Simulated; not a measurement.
# C: what a guessed cell relaxes into, part 2 of 2

The task: take a trial cell of C to zero force and stress.

DFT PBE, scalar-relativistic, plane waves, PAW.

### 4 Relaxation on the finer mesh

The end of the coarse run is made exact in the group found at a tolerance of 0.06 Å and reduced to its primitive cell.

input.yaml reads:

```yaml
crystal:
  lattice:
    - [-1.6596821745, 1.6596821745, 1.6596821745]
    - [1.6596821745, -1.6596821745, 1.6596821745]
    - [1.6596821745, 1.6596821745, -1.6596821745]
  atoms:
    - { symbol: C, position: [0.5, 0.0, 0.5] }
    - { symbol: C, position: [0.5, 0.5, 0.0] }
    - { symbol: C, position: [0.0, 0.5, 0.5] }
basis:
  ecutwfc: 420
kpoints:
  mp_grid: { grid: [20, 20, 20] }
hamiltonian:
  xc: pbe
scf:
  occupations: { method: gaussian, width: 0.1 }
output:
  forces: true
  stress: true
  eigenvalues: true
  write_density: true
  write_potential: true
  elf: true
  volumetric_format: npy
relax:
  adjacent_minimum: "off"
  f_tol: 0.01
  max_steps: 80
  cell: { stress_tol: 0.05 }
```

The run is started by

```bash
dft run input.yaml --threads 1 --pin off --max-ram 2048MiB --backend cpu --events-out ev --progress --plain --runs-dir out
```

Standard output, cut to the lines that bear on the results:

```text
Warning: RAYON_NUM_THREADS=1 ignored (pool sized by the plan → 1); use --threads N
[...]
Pseudopotentials: kind: paw
Pseudopotential: C, paw, valence charge 4, recommended cutoff 420 eV (normal), C.paw
Functional definition: PBE
[...]
Crystal: 3 atoms, lattice volume = 18.287 Å³
Basis set: ecut = 420 eV, 369 PW (Γ), exchange–correlation on 40×40×40 points (8 copies of the dense FFT grid, shifted against one another)
Bands: 10, of which v1, the nominal top of the filled ones, is band 6 counted from 1 (5 counted from 0)
Symmetry: 48 space group operations
Space group: Im-3m (ITA 229), of the structure as read, at distance tolerance 2.6e-5 Å
k-points: 256 of 8000
[...]
SCF iter   1: F=—  HF=-743.131937 eV  |F-HF|=—  |Δ(HF+E_count)|=         —  Δρ=6.25e-3  dr2=1.70e-3  ethr=1.77e-3  ⟨swp⟩=4.9  Hψ=14575  notcnv=0
[...]
--- Stress (GPa, compression-positive) ---
        0.027579      -0.000000       0.000000
        0.000000       0.027579      -0.000000
       -0.000000      -0.000000       0.027579
  P = ⅓ Tr σ = 0.0276 GPa (0.276 kbar)
--- Band table (eV; the first three rows and the last of 256) ---
  k-point 0: bands = ["-8.5708", "6.4984", "6.4984", "6.4984", "13.0426", "13.0426", "13.5020", "13.5020", "13.5020", "24.1718"]
[...]
--- Relaxed structure (3 steps of the walk, 3 accepted, 1 SCFs on fresh bases) ---
  F+E_penalty+E_count = -743.13382372 eV   max|allowed force component| = 1.366e-30 eV/Å   (the final SCF, on the basis selected at the relaxed cell)
  cell:  # Å, volume = 18.3334 Å³
    - [-1.6610956075249508, 1.6610956075249508, 1.6610956075249508]
    - [1.6610956075249508, -1.6610956075249508, 1.6610956075249508]
    - [1.6610956075249508, 1.6610956075249508, -1.6610956075249508]
  atoms:
    - { symbol: C, position: [0.5, 5.047168219226837e-34, 0.5] }
    - { symbol: C, position: [0.5, 0.5, 3.103021004619668e-34] }
    - { symbol: C, position: [-1.954723967941037e-34, 0.5, 0.5] }
```

Run time: 7.4 s. Hardware: 1 thread of Intel Xeon 6975P-C (Granite Rapids), shared host; peak memory 0.4 GiB.

The steps of the relaxation:

| step | energy from step 1 (eV/cell) | largest force component (eV/Å) | pressure (GPa) | volume (Å³) |
| --- | --- | --- | --- | --- |
| 1 | 0.0000 | 0.0000 | 0.72 | 18.29 |
| 2 | 0.0001 | 0.0000 | 0.38 | 18.31 |
| 3 | 0.0002 | 0.0000 | 0.00 | 18.33 |
| 4 | -0.0001 | 0.0000 | 0.03 | 18.33 |

Step 1 is the start. Step 4 repeats the geometry before it on a plane-wave basis chosen anew for that cell, so its energy need not be comparable with the rows above.

Lengths and angles in the start's conventional setting:

|  | before | after | change |
| --- | --- | --- | --- |
| a (Å) | 3.319 | 3.322 | +0.1 % |
| b (Å) | 3.319 | 3.322 | +0.1 % |
| c (Å) | 3.319 | 3.322 | +0.1 % |
| volume (Å³/atom) | 6.10 | 6.11 | +0.3 % |
| shortest distance (Å) | 1.660 | 1.661 | +0.1 % |
| space group (0.01 Å) | Im-3m | Im-3m | same |

The run keeps the 48 symmetry operations of the start, so it could not have lowered the symmetry.

Axes a, b and c in the maps are those of this run's conventional cell (a, b, c = 3.322, 3.322, 3.322 Å).

Density in a lattice plane of the grid's cell (edges 3.32 and 3.32 Å, at 0.000 of the third edge), which holds C.

Ten even steps from '0' (0.13 e/Å³) to '9' (1.68 e/Å³):
```
000001235799999753210000
000001134689998643110000
000001123578887532110000
111001123456765432110011
222111123456665432111122
443322223466766432222334
666543334678887643334566
888765456789998765456788
999876667999999976667899
999987678999999987678999
999876667999999976667899
888765456789998765456788
666543334678887643334566
443322223466766432222334
222111123456665432111122
111001123456765432110011
000001123578887532110000
000001134689998643110000
000001235799999753210000
000001246899999864210000
```
Columns run along the first of these edges and rows up along the second, over one cell in 24 and 20 even steps from the bottom left corner. Atoms in the plane (fractional): C at (0.50, 0.50), C at (0.00, 0.50), C at (0.50, 0.00).

ELF in the same plane.

Ten even steps from '0' (0.04) to '9' (0.81):
```
111135788641014688753111
111124678765456787642111
222212467888888876421222
544322346899999864322344
776533346799999764333567
888764456899999865445788
778877677888888877677887
456888888865456888888865
014799999742014799999741
003699999630003699999630
014799999741024799999741
456888888865456888888865
778877677888888877677887
888754456899999865446788
776533346799999764333567
544322346899999864322344
222212467888888876421222
111124678765456787642111
111135788641014688753111
011235788530003588753211
```
Columns run along the first of these edges and rows up along the second, over one cell in 24 and 20 even steps from the bottom left corner. Atoms in the plane (fractional): C at (0.50, 0.50), C at (0.00, 0.50), C at (0.50, 0.00).

Both are smooth fields of the valence electrons: close to the nuclei they are not physical.

The highest ELF values outside the cores: 0.81 on the C–C line, 0.7 Å from C; 0.72 beside C, off the lines to its neighbours, 0.7 Å from C.

### 5 Changing settings: ecutrho_ratio 8

input.yaml reads:

```yaml
crystal:
  lattice:
    - [-1.6610956075, 1.6610956075, 1.6610956075]
    - [1.6610956075, -1.6610956075, 1.6610956075]
    - [1.6610956075, 1.6610956075, -1.6610956075]
  atoms:
    - { symbol: C, position: [0.5, 0.0, 0.5] }
    - { symbol: C, position: [0.5, 0.5, 0.0] }
    - { symbol: C, position: [0.0, 0.5, 0.5] }
basis:
  ecutwfc: 420
  ecutrho_ratio: 8
kpoints:
  mp_grid: { grid: [20, 20, 20] }
hamiltonian:
  xc: pbe
scf:
  occupations: { method: gaussian, width: 0.1 }
output:
  forces: true
  eigenvalues: true
  stress: true
```

The run is started by

```bash
dft run input.yaml --threads 1 --pin off --max-ram 2048MiB --backend cpu --events-out ev --progress --plain --runs-dir out
```

Standard output, cut to the lines that bear on the results:

```text
Warning: RAYON_NUM_THREADS=1 ignored (pool sized by the plan → 1); use --threads N
[...]
[... 3 set-up lines as earlier in the session ...]
[...]
Crystal: 3 atoms, lattice volume = 18.333 Å³
Basis set: ecut = 420 eV, 369 PW (Γ), exchange–correlation on 60×60×60 points (8 copies of the dense FFT grid, shifted against one another)
Bands: 10, of which v1, the nominal top of the filled ones, is band 6 counted from 1 (5 counted from 0)
[... 2 set-up lines as earlier in the session ...]
k-points: 256 of 8000
[...]
SCF iter   1: F=—  HF=-743.132076 eV  |F-HF|=—  |Δ(HF+E_count)|=         —  Δρ=6.33e-3  dr2=1.71e-3  ethr=1.77e-3  ⟨swp⟩=4.8  Hψ=14510  notcnv=0
[...]
SCF iter   6: F=-743.133846 eV  HF=-743.133846 eV  |F-HF|=1.32e-10  |Δ(HF+E_count)|=   1.31e-9  Δρ=1.68e-6  dr2=3.21e-10  ethr=8.92e-12  ⟨swp⟩=1.6  Hψ=7985  notcnv=0
[...]
SCF converged after 6 iterations
Free energy (F): -743.133846 eV
[...]
E sigma→0 (E₀):  -743.130602 eV
Entropy (-TS):   -0.006487 eV (-2.162 meV/atom)
Fermi energy:    12.957010 eV
[...]
--- Forces (eV/Å), atoms counted from 1 ---
  atom   1  C      0.00000000     0.00000000    -0.00000000
  atom   2  C      0.00000000     0.00000000     0.00000000
  atom   3  C     -0.00000000    -0.00000000    -0.00000000
[...]
--- Stress (GPa, compression-positive) ---
        0.027634      -0.000000      -0.000000
       -0.000000       0.027634       0.000000
       -0.000000       0.000000       0.027634
  P = ⅓ Tr σ = 0.0276 GPa (0.276 kbar)
--- Band table (eV; the first three rows and the last of 256) ---
  k-point 0: bands = ["-8.5708", "6.4984", "6.4984", "6.4984", "13.0426", "13.0426", "13.5020", "13.5020", "13.5020", "24.1718"]
[...]
```

Wall time 1.5 s (1 thread of Intel Xeon 6975P-C (Granite Rapids), shared host); peak memory 0.38 GiB.

| run | ending | energy change | pressure (GPa) | gap (eV) | force (eV/Å) | cycles | time |
| --- | --- | --- | --- | --- | --- | --- | --- |
| step 4 | converged | 0 | 0.0 | 0.00 | 0.00 | - | 7.4 s |
| variant | converged | 0.0 meV/atom | 0.0 | 0.00 | 0.00 | 6 | 1.5 s |

Changing the numerical grids leaves the energy as it was (0.0 meV/atom).

### 6 Outcome

The summary covers parts 1 to 2. Changes of volume or cell count from the first structure of part 1.

| quantity | value |
| --- | --- |
| symmetry at the end (tolerance 0.05 Å) | space group Im-3m (No. 229) |
| conventional cell | a = 3.322 Å, b = 3.322 Å, c = 3.322 Å, α = 90.00°, β = 90.00°, γ = 90.00° |
| volume | 6.11 Å³/atom |
| energy over the standard state | +3.23 eV/atom |
| gap on the mesh | none (metal) |

**Reading.** The space group Im-3m (No. 229) is kept, and the volume per atom grows by 30.5 % from the first guess. It lies above the element's standard state, so it is metastable at best. No finished test with a distortion of lower symmetry is shown, so the end may be a saddle point.
